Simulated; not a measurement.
MgSe:

```xyz
2
Lattice="3.0541 0.0000 0.0000 0.0000 3.1121 0.0000 0.0000 0.0000 4.8771" Properties=species:S:1:pos:R:3 pbc="T T T"
Mg    0.0000    0.0000    0.0000
Se    0.0000    1.5561    2.4386
```

The cell was built by a generator and needn't be a form met in nature.

Below is the output of the program for this cell. Logs are shortened: lines on timing, memory, paths and dates and some standing lists are left out, and cuts for length are marked.

```text
Warning: output.stress: scf.convergence.dr2_threshold = 1e-7 eV (the SCF's general default) is looser than the 2e-10 eV advised for a printed stress (1e-10 eV for each atom of the cell: 2). What an SCF threshold leaves in a stress goes as its square root, and in the free energy as the threshold itself, and one threshold admits the most on a small cell: of the crystals measured, under no hybrid functional and no lock of the moments, on runs that ended without the residual-converged pass, on stresses that held no estimate of that error, the worst erred by over 100 MPa in a component at 1e-7 eV an atom and by under 5 at 1e-10. Set scf.convergence.dr2_threshold to 2e-10 eV or tighter. The threshold is an SCF's pass mark: one that does not reach it within its budget of iterations ends unconverged, or closes short of it on a stop that the run arms, and scf.convergence.dr2_threshold's page says what that costs each kind of run
Warning: output.stress: scf.exx.energy_threshold = 1e-6 eV is looser than the 2e-8 eV advised for a stress under a hybrid functional (1e-8 eV for each atom of the cell: 2). Every SCF of the exchange loop can meet its threshold on dr2 while the loop round them stops early: no threshold on dr2 bounds what that leaves in the stress. Set scf.exx.energy_threshold to 2e-8 eV or tighter. The threshold is the loop's pass mark: a loop that does not reach it within its budget of cycles ends unconverged, and scf.exx.energy_threshold's page has the law
GPUs: using 1 of 1 available (devices: 1).
Engine: dft, x86_64-unknown-linux-gnu
Pseudopotentials: kind: paw_fr
Pseudopotential: Mg, paw_fr, valence charge 10, recommended cutoff 420 eV (normal), Mg.paw#standard-fr
Pseudopotential: Se, paw_fr, valence charge 16, recommended cutoff 420 eV (normal), Se.paw#standard-fr
Functional definition: HSE06
  parameter a = 0.25
  parameter omega = 0.11/bohr
  exchange = pbe_x - a*pbe_x_sr(omega) + a*exact_x_sr(omega)
  correlation = pbe_c
non-collinear run that drives no moment, with spin-orbit: no starting moment large enough to seed its density (crystal.atoms[].spin), no starting occupations that ask for one, no magnetisation constraint and no magnetic field, so the semilocal B_xc is pinned to zero
device memory: the entry about to start is reckoned to put 1.1 GiB on a device that reports 34.3 GiB free (of which the cap on the GPU budget leaves the run 18.0 GiB)
GPU FFT provider: cuFFT
GPU libraries: cuBLAS 13.8.2, cuFFT 12.4.0, cuSOLVER 12.3.4
Crystal: 2 atoms, lattice volume = 46.356 Å³
[... 90 lines left out ...]
  E_kinetic    = 190.230510
  E_local      = -4025.796731  (includes V_loc(G=0)·N_el)
  E_nonlocal   = -499.615368
  E_hartree    = 1767.422334
  E_xc         = -106.473829
  E_vxc        = -107.671517  (∫ρ·V_xc dr)
  E_exx        = -118.736866  (= α·E_x^exact, valence–valence)
  E_paw        = -2110.270586  (= ΣΔE_a)
  E_vpaw       = 317.582295  (= ΣTr[D̂ρ^β])
  E_aug_tail   = -0.000589  (compensation charges beyond the density's cutoff)
  E_ewald      = -2489.754969
  E_core_change = -1.104267  (= ΣΔE_core)
  E_smearing   = -0.013494  (= −TS)
  E_closure    = 0.000002  (closes the sum)
  Σ components = -7394.113854   (vs F -7394.113854, Δ=0.00e0)
--- Forces (eV/Å), atoms counted from 1 ---
  atom   1  Mg     0.00000000     0.00000000     0.00000000
  atom   2  Se     0.00000000     0.00000000     0.00000000
  max |Σ_I F_I| component: 3.16e-30 eV/Å
--- Stress (GPa, compression-positive) ---
       -2.851030       0.000000       0.000000
        0.000000       1.013673       0.000000
        0.000000       0.000000      -9.756178
  P = ⅓ Tr σ = -3.8645 GPa (-38.645 kbar)
--- Band table (eV; the first three rows and the last of 18) ---
  k-point 0: bands = ["-74.4671", "-74.4671", "-45.6593", "-45.6593", "-45.6466", "-45.6466", "-44.7473", "-44.7473", "-44.7346", "-44.7346", "-44.7316", "-44.7316", "-39.5366", "-39.5366", "-39.2478", "-39.2478", "-39.2343", "-39.2343", "-8.7019", "-8.7019", "1.9873", "1.9873", "3.8176", "3.8176", "7.6354", "7.6354", "8.5434", "8.5434", "13.7640", "13.7640", "15.2319", "15.2319", "16.9047", "16.9047"]
  k-point 1: bands = ["-74.4671", "-74.4671", "-45.6593", "-45.6593", "-45.6466", "-45.6466", "-44.7473", "-44.7473", "-44.7346", "-44.7346", "-44.7316", "-44.7316", "-39.5366", "-39.5366", "-39.2477", "-39.2477", "-39.2343", "-39.2343", "-8.5963", "-8.5963", "0.0458", "0.0458", "7.3590", "7.3590", "7.7824", "7.7824", "8.6034", "8.6034", "13.1917", "13.1917", "14.7433", "14.7433", "15.7119", "15.7119"]
  k-point 2: bands = ["-74.4664", "-74.4664", "-45.6586", "-45.6586", "-45.6465", "-45.6465", "-44.7459", "-44.7459", "-44.7352", "-44.7352", "-44.7310", "-44.7310", "-39.5398", "-39.5398", "-39.2533", "-39.2533", "-39.2345", "-39.2345", "-8.0465", "-8.0465", "2.7059", "2.7059", "3.1506", "3.1506", "5.3507", "5.3507", "8.9327", "8.9327", "12.8978", "12.8978", "13.0263", "13.0263", "16.2649", "16.2649"]
  k-point 17: bands = ["-74.4640", "-74.4640", "-45.6562", "-45.6562", "-45.6461", "-45.6461", "-44.7425", "-44.7425", "-44.7354", "-44.7354", "-44.7298", "-44.7298", "-39.5502", "-39.5502", "-39.2694", "-39.2694", "-39.2369", "-39.2369", "-5.6279", "-5.6279", "2.3927", "2.3927", "2.8943", "2.8943", "4.4133", "4.4133", "9.6404", "9.6404", "10.9942", "10.9942", "11.0103", "11.0103", "11.8975", "11.8975"]
```

Question: Write the input and the command behind it.

Answer: Single point with HSE06, spin-orbit coupling, no magnetisation. The files as run (others can give the same):

input
```
crystal:
  lattice:
    - [3.05410226, 0.0, 0.0]
    - [0.0, 3.1121116, 0.0]
    - [0.0, 0.0, 4.87711312]
  atoms:
    - { symbol: Mg, position: [0.0, 0.0, 0.0] }
    - { symbol: Se, position: [0.0, 0.5, 0.5] }
hamiltonian:
  xc: hse06
  pseudopotentials: { kind: paw_fr }
magnetization:
  noncollinear: true
  spin_orbit: true
kpoints:
  mp_grid: { grid: [4, 4, 3] }
scf:
  occupations: { method: fermi_dirac, width: 0.05 }
output:
  forces: true
  stress: true
  eigenvalues: true
```

Caveat: the k mesh is coarse (spacing up to 0.51 Å⁻¹), so the values aren't converged, least of all with exact exchange; the PAW data sets come from PBE, with cores solved anew for the run's functional, which leaves a small shift of forces and pressure; the thresholds are loose for stress.

The HSE06 single point with spin-orbit coupling behind this (2 atoms in its input) took 35 s on one NVIDIA H100 GPU, with 2 threads of AMD EPYC 7R13 (Zen 3). The host was shared with other jobs. The program was a development build.
